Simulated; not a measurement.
TlCl in the rocksalt structure, relaxed with r2SCAN, was run under altered settings. All numbers are computed, without spin polarisation but where a row says otherwise.

```
CELL_PARAMETERS angstrom
0.00000 3.21636 3.21636
3.21636 0.00000 3.21636
3.21636 3.21636 0.00000
ATOMIC_POSITIONS crystal
Tl 0.00000 0.00000 0.00000
Cl 0.50000 0.50000 0.50000
```

The base run's other keys:
```yaml
kpoints:
  mp_grid: { grid: [4, 4, 4] }
hamiltonian:
  xc: hse06
scf:
  occupations: { method: fixed }
  n_extra_bands: 4
```

It takes 11 iterations with 1291 plane waves at 420 eV and 8 k points, and leaves a mean stress of +0.84 GPa. The gap over this mesh is 3.160 eV. It ran on 4 threads of Arm Neoverse N1, on a shared host.

Outcomes, with energy and stress as changes against the base:
```csv
setting,outcome,ΔF (meV/atom),Δ mean stress (GPa),gap on the mesh (eV),iterations,wall time
hamiltonian.xc: pbe0,converged,–,-0.1,3.831,11,8.7 s
hamiltonian.xc: lc_wpbe,converged,–,-0.2,7.607,12,14 s
scf.exx.ecutfock_ratio: 2,converged,0.0,0.0,3.160,11,9.1 s
"PBE hybrid, exx coeff 0.4, omega 0.5 1/Å",converged,–,-0.1,2.918,11,9.7 s
accuracy: low,converged,0.0,0.0,3.160,11,9.2 s
```
A dash marks a value that wasn't obtained or can't be compared. Stress is positive in compression. The base took 9.1 s.

- hamiltonian.xc: pbe0. The mean stress moves by -0.1 GPa and the gap on the mesh by +0.671 eV (to 3.831). It's another functional on the same cell, so totals aren't comparable.
- hamiltonian.xc: lc_wpbe. The mean stress moves by -0.2 GPa and the gap on the mesh by +4.447 eV (to 7.607). It's another functional on the same cell, so totals aren't comparable.
- PBE hybrid, exx coeff 0.4, omega 0.5 1/Å. That is 40 % exact exchange, screened with ω = 0.5 1/Å, against HSE06's 25 % screened at 0.208 1/Å. The mean stress moves by -0.1 GPa and the gap on the mesh by -0.242 eV (to 2.918). Totals of different functionals aren't comparable.

Within 1 meV an atom, 0.1 GPa and 0.005 eV of the base stay: scf.exx.ecutfock_ratio: 2; accuracy: low.

Spin-orbit coupling is left out; in compounds of Pb, Bi, Tl or Hg it can lower a gap by up to about 1 eV, split its edges or invert the bands.

The stress of a hybrid is loosely converged in these runs.

The meshes of the hybrids are coarse, so their gaps aren't converged to the digits shown.
